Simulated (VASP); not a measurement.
A run of VASP 6.6.1 is set up as follows.

Contents of INCAR:

```
SYSTEM = H7C3ClO
PREC = Accurate
ENCUT = 400
EDIFF = 1E-6
ISMEAR = 0
SIGMA = 0.01
LREAL = .False.
LASPH = .True.
NELM = 60
ALGO = Normal
ISIF = 2
LWAVE = .False.
LCHARG = .False.
GGA = RP
NBANDS = 28
ISYM = 0
```

Contents of KPOINTS:

```
Automatic mesh
0
Gamma
  1 1 1
  0 0 0
```

File POSCAR:

```
H7C3ClO                                 
1.0
   15.1893732381      0.0000000000      0.0000000000
    0.0000000000     15.6893732381      0.0000000000
    0.0000000000      0.0000000000     16.1893732381
  O               C               Cl              H             
     1     3     1     7
Selective dynamics
Direct
     0.5646973735000032    0.6235944533000009    0.5528893091999976   F   F   F
     0.5546889201059428    0.5520309513521071    0.4989911428645130   T   T   T
     0.4740696593488621    0.4980520897367299    0.5204663105589873   T   T   T
     0.4681827147223500    0.4192145129417857    0.4663769727618520   T   T   T
     0.3721814391908759    0.3565574911293110    0.4891907142427473   T   T   T
     0.5120936296865722    0.6587455212833198    0.5482471309599912   T   T   T
     0.6153691892058428    0.5144989022177571    0.5067049120024490   T   T   T
     0.5516403067209841    0.5728775359054341    0.4337011253708735   T   T   T
     0.4139607955162871    0.5366149399245521    0.5125369624175796   T   T   T
     0.4776527003228587    0.4796495727874601    0.5859709211798699   T   T   T
     0.4638912046324695    0.4357186460514103    0.4005996382724356   T   T   T
     0.5250459872258778    0.3771000384460817    0.4756496222789706   T   T   T
```

Potentials or basis: VASP PAW PBE potentials, release 64 (O, C, Cl, H).

Launch:

```bash
$ cat potpaw_PBE.64/O/POTCAR potpaw_PBE.64/C/POTCAR potpaw_PBE.64/Cl/POTCAR potpaw_PBE.64/H/POTCAR > POTCAR
$ mpirun -np 4 vasp_gam > vasp.out
```

Task: Estimate the gap between the frontier levels.

Result: 5.52 eV.

Task: What does it give for the largest force?

Result: 0.318 eV/Å.

Forces in eV/Å, atoms in the order of the input:
```
O    0.067  0.257  0.174
C    0.123 -0.029 -0.148
C   -0.134  0.050  0.152
C    0.076 -0.112 -0.128
Cl  -0.182 -0.145  0.030
H    0.011  0.033  0.004
H    0.046 -0.003 -0.011
H    0.021  0.005 -0.042
H   -0.047  0.016  0.006
H   -0.016 -0.022  0.031
H    0.002 -0.007 -0.052
H    0.034 -0.042 -0.017
```

Caveat: the PAW data sets were made with another functional, which shifts forces and pressure a little. RPBE gaps usually lie below the measured ones, often by a third to a half.

Run time: the RPBE single point behind this (12 atoms in its input) took 79 s (wall time) on 4 MPI ranks of Intel Xeon 6975P-C (Granite Rapids). The host was shared with other jobs, which can slow a run.
